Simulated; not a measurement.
What a trial cell of K2Ir relaxes into

Theory: DFT PBE, scalar-relativistic, plane waves, PAW. Cutoff 420 eV, Γ-centred k mesh, Gaussian smearing, no spin polarisation in the final step.

K2Ir was placed on the anti-fluorite structure type (Fm-3m, No. 225), with Ir in place of Ca, K in place of F, at a guessed volume.

```
K Ir
1.0
     0.00000    3.48806    3.48806
     3.48806    0.00000    3.48806
     3.48806    3.48806    0.00000
K Ir
2 1
Direct
  0.25000 0.25000 0.25000
  0.75000 0.75000 0.75000
  0.00000 0.00000 0.00000
```

Cell and atoms relax at zero pressure; the relaxation can't lower the symmetry of the start. After a coarse first stage the cell is made exact in the group found at 0.06 Å.

Formation energies are uncorrected and refer to the elements' standard structures at the same level.

(1) Describe the relaxed structure.

(2) What are its volume, energy, density and gap?

Results:

(1) It keeps Fm-3m (No. 225). The result has the fluorite structure. Conventional cell: a = 7.779 Å. K has 4 Ir at 3.37 Å and 6 K at 3.89 Å; Ir is coordinated by 8 K at 3.37 Å.

Space group Fm-3m (No. 225). a = 7.779 Å, b = 7.779 Å, c = 7.779 Å, α = 90.00°, β = 90.00°, γ = 90.00°
```tsv
atom	site	symmetry	x	y	z
K	8c	-43m	0.2500	0.7500	0.7500
Ir	4a	m-3m	0.0000	0.0000	0.0000
```

(2) The volume per atom is 39.23 Å³ and the density is 3.82 g/cm³. The energy over the elements is 1.08 eV/atom and the gap on the 10×10×10 mesh is 0 eV (a metal).

The final run used a 10×10×10 mesh on its 3-atom cell and 0.10 eV smearing. The k mesh leaves about 4 meV/atom of noise in metals. Spin–orbit coupling is left out. A later test with randomly moved atoms came back to it. The steps took roughly 30 core-seconds in all.

Cost: 5 runs of about 11 core-minutes in all, on Arm Neoverse V2 (shared hosts).